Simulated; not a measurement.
**BaWO4, a known structure type with other elements, at an estimated volume**

```yaml
crystal:
  lattice:
    - [0.00000, 5.44852, 0.00000]
    - [5.44852, 0.00000, 0.00000]
    - [2.72426, 2.72426, -5.91168]
  atoms:
    - { symbol: Ba, position: [0.87500, 0.62500, 0.75000] }
    - { symbol: Ba, position: [0.12500, 0.37500, 0.25000] }
    - { symbol: W, position: [0.37500, 0.12500, 0.75000] }
    - { symbol: W, position: [0.62500, 0.87500, 0.25000] }
    - { symbol: O, position: [0.21999, 0.36066, 0.58272] }
    - { symbol: O, position: [0.86066, 0.19729, 0.08272] }
    - { symbol: O, position: [0.69729, 0.05662, 0.58272] }
    - { symbol: O, position: [0.55662, 0.71999, 0.08272] }
    - { symbol: O, position: [0.78001, 0.63934, 0.41728] }
    - { symbol: O, position: [0.13934, 0.80271, 0.91728] }
    - { symbol: O, position: [0.30271, 0.94338, 0.41728] }
    - { symbol: O, position: [0.44338, 0.28001, 0.91728] }
```

Single point with PBE, no spin polarisation. Cutoff 420 eV, PAW datasets, 5×5×5 Γ-centred k mesh, gaussian filling (width 0.2055 eV).

**Question.** Where is the largest force?

**Answer.** The largest is on O5 (and as large on other atoms): 2.34 eV/Å, components (-1.01, 1.88, -0.96). It makes 9° with the line to a nearest neighbour, W3 at 1.83 Å, pointing towards it.

**Question.** Which orbitals make up the band edges?

**Answer.** Within 0.7 eV of the edges, the states project mainly on O p (94 %) below the gap and on W d (58 %) and O p (34 %) above it.

**Question.** Metal or insulator? Give the gap.

**Answer.** The gap is 4.05 eV, indirect (the least direct gap found is 4.16 eV).

**Question.** Is the cell too large or too small?

**Answer.** The pressure is 7.0 GPa (compression positive), so with the atoms held at these fractions the cell would first expand; the forces are large, so a full relaxation may end otherwise. The principal stresses 5.9, 5.9, 9.2 GPa differ, so its shape would change too.

Origin: a known structure type with other elements, at an estimated volume, so it need not be a known compound. Caveats: no spin-orbit coupling, which can shift this gap by tenths of an eV; atoms or cell far from equilibrium; wide smearing.

The run behind this (12 atoms in its input) took 2.4 min on one thread (processor not recorded). The program was a development build.
